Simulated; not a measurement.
Wanted: the native input for a run.

```
Task                                : band structure
Functional                          : PBE
Potentials or basis                 : built-in PAW
Cutoff                              : 420 eV (not typed: the program's choice for these potentials)
k mesh                              : 5 × 5 × 4
Occupations                         : fermi-dirac, width 0.05 eV
Spin                                : no spin polarisation
Path                                : [["G", "M", "K", "G", "A", "L", "H", "A"], ["L", "M"], ["K", "H"]]
Points for each segment of the path : 14
```

The system is Li3Sb.

```xyz
4
Lattice="4.8526 0.0000 0.0000 -2.4263 4.2025 0.0000 0.0000 0.0000 5.3116" Properties=species:S:1:pos:R:3 pbc="T T T"
Li    0.0000    0.0000    2.6558
Li    0.0000    2.8017    0.0000
Li    2.4263    1.4008    0.0000
Sb    0.0000    0.0000    0.0000
```

The cell was built by a generator and needn't be a form met in nature.

One way to write it, as run:

input.yaml

```yaml
crystal:
  lattice:
    - [4.85262, 0.0, 0.0]
    - [-2.42631, 4.20249, 0.0]
    - [0.0, 0.0, 5.31163]
  atoms:
    - { symbol: Li, position: [0.0, 0.0, 0.5] }
    - { symbol: Li, position: [0.33333, 0.66667, 0.0] }
    - { symbol: Li, position: [0.66667, 0.33333, 0.0] }
    - { symbol: Sb, position: [0.0, 0.0, 0.0] }
hamiltonian:
  xc: pbe
  pseudopotentials: { kind: paw }
kpoints:
  mp_grid: { grid: [5, 5, 4] }
  band_path:
    path:
      - [[0.0, 0.0, 0.0], [0.5, 0.0, 0.0], [0.3333333333, 0.3333333333, 0.0], [0.0, 0.0, 0.0], [0.0, 0.0, 0.5], [0.5, 0.0, 0.5], [0.3333333333, 0.3333333333, 0.5], [0.0, 0.0, 0.5]]
      - [[0.5, 0.0, 0.5], [0.5, 0.0, 0.0]]
      - [[0.3333333333, 0.3333333333, 0.0], [0.3333333333, 0.3333333333, 0.5]]
    npoints: 14
scf:
  occupations: { method: fermi_dirac, width: 0.05 }
  n_extra_bands: 10
output:
  forces: true
  stress: true
  eigenvalues: true
  fatbands: false
  write_density: true
  write_potential: true
  elf: true
  volumetric_format: npy
```

Potentials or basis: built-in PAW.

The run is started by

```sh
$ dft run input.yaml --threads 2 --pin off --max-ram 5632MiB --backend cpu --events-out ev --progress --plain --runs-dir out
```

It gave:

| Property | Result |
| --- | --- |
| Pressure | 0.0 GPa |
| Band gap on the k mesh | 1.13 eV, indirect (least direct gap 1.33 eV) |
| Band gap along the path | 0.89 eV, indirect (least direct gap 1.33 eV) |

Caveat: the k mesh misses the band edges, so the gap on the mesh is wider than the one along the path; spin-orbit coupling is left out, which moves the levels of the heavy elements.

It took 3.4 s on 2 threads of Arm Neoverse V2, with other jobs on the host, peak memory 0.41 GiB.
